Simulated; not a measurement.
Relaxed sheet of GaPH$_{2}$ (a trial structure of the chair type):

```
CELL_PARAMETERS angstrom
3.87787 0.00000 0.00000
-1.93893 3.35833 0.00000
0.00000 0.00000 32.00000
ATOMIC_POSITIONS crystal
Ga 0.33333 0.66667 0.51235
P 0.66667 0.33333 0.48789
H 0.33333 0.66667 0.56099
H 0.66667 0.33333 0.44346
```

All numbers below come from DFT PBE+D3(BJ), scalar-relativistic, plane waves, PAW. Cutoff 420 eV; k points 9×9×1 on the computed 4-atom cell (Γ-centred); Gaussian smearing, width 0.02 eV; no spin polarisation. The sheet is isolated along c (Coulomb cut-off).

Atoms relax at each strain; stress is positive in compression. Unstrained: gap 2.49 eV, thickness 3.761 Å.

Problem. Which strain in the plane gives ΔE (meV/cell) = 7.8, σxx (N/m) = 0.98, σyy (N/m) = 0.28?

Solution. Strain along x (y held) of -2 %. Stress that grows in proportion gives ΔE = ½σεA, with A = 13.02 Å² unstrained, so ε is about -2.0 %; positive stress means squeezing. The gap is then 2.53 eV.

An odd mesh misses points on the zone edge, so a gap read on it can be too wide.

Wall-clock times with 4 atoms in the input, where recorded: PBE+D3(BJ) cell relaxation, 36 s; PBE+D3(BJ) relaxation (3 runs), 77 to 83 s each. They ran on one thread (processor not recorded). This isn't a like-for-like benchmark. The program was a development build.
